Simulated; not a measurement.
Theory: DFT PBE, scalar-relativistic, plane waves, PAW. All cells share a 420 eV cutoff and Γ-centred k meshes spaced at most about 0.3 Å⁻¹ (2π included). No spin polarisation.

Temperature and zero-point effects are left out.

Two forms of PdPtS4 were relaxed alike.

A.

```
CELL_PARAMETERS angstrom
5.48221 0.00000 0.00000
0.00000 5.57223 0.00000
-0.12144 0.00000 9.16756
ATOMIC_POSITIONS crystal
Pd 0.50000 0.00000 0.50000
Pd 0.50000 0.50000 0.00000
Pt 0.00000 0.00000 0.00000
Pt 0.00000 0.50000 0.50000
S 0.89361 0.88626 0.43056
S 0.60659 0.11177 0.93124
S 0.39341 0.61177 0.56876
S 0.10639 0.38626 0.06944
S 0.10639 0.11374 0.56944
S 0.39341 0.88823 0.06876
S 0.60659 0.38823 0.43124
S 0.89361 0.61374 0.93056
```

B.

```
CELL_PARAMETERS angstrom
3.56689 0.00000 0.00000
-1.78344 3.08902 0.00000
0.00000 0.00000 12.89114
ATOMIC_POSITIONS crystal
Pd 0.00000 0.00000 0.00000
Pt 0.00000 0.00000 0.50000
S 0.33333 0.66667 0.09561
S 0.33333 0.66667 0.59564
S 0.66667 0.33333 0.40436
S 0.66667 0.33333 0.90439
```

Question: Which would you expect to be lower, and how large is the difference?

Answer: A is lower, by 31 meV/atom. A has space group P2_1/c (No. 14), 23.3 Å³/atom and a gap of 0.93 eV on its mesh; B has Pd and Pt ordered on cadmium iodide sites, space group P-3m1 (No. 164), 23.7 Å³/atom and a gap of 1.08 eV. Counting S atoms around Pd and Pt (those within 1.25 times the shortest such distance or 1.15 times the sum of covalent radii), A has Pd 4, Pt 4 and B has Pd 6, Pt 6. A holds S–S pairs (shortest 2.13 Å); in B the shortest S–S distance is 3.21 Å. Both come from invented guesses. Shaken at random and relaxed again, A came back. Checks on A: no imaginary mode at Γ (other wave vectors untested). Checks on B: no imaginary mode on a 2×2×1 q mesh.

No dispersion correction is applied, so the spacing and binding between layers, chains or molecules are poorly described (P2_1/c, P-3m1), and this can change margins and order among such cells. These runs have no spin–orbit coupling, which can matter for Pt. Kohn–Sham gaps at this level usually fall short of measured ones.
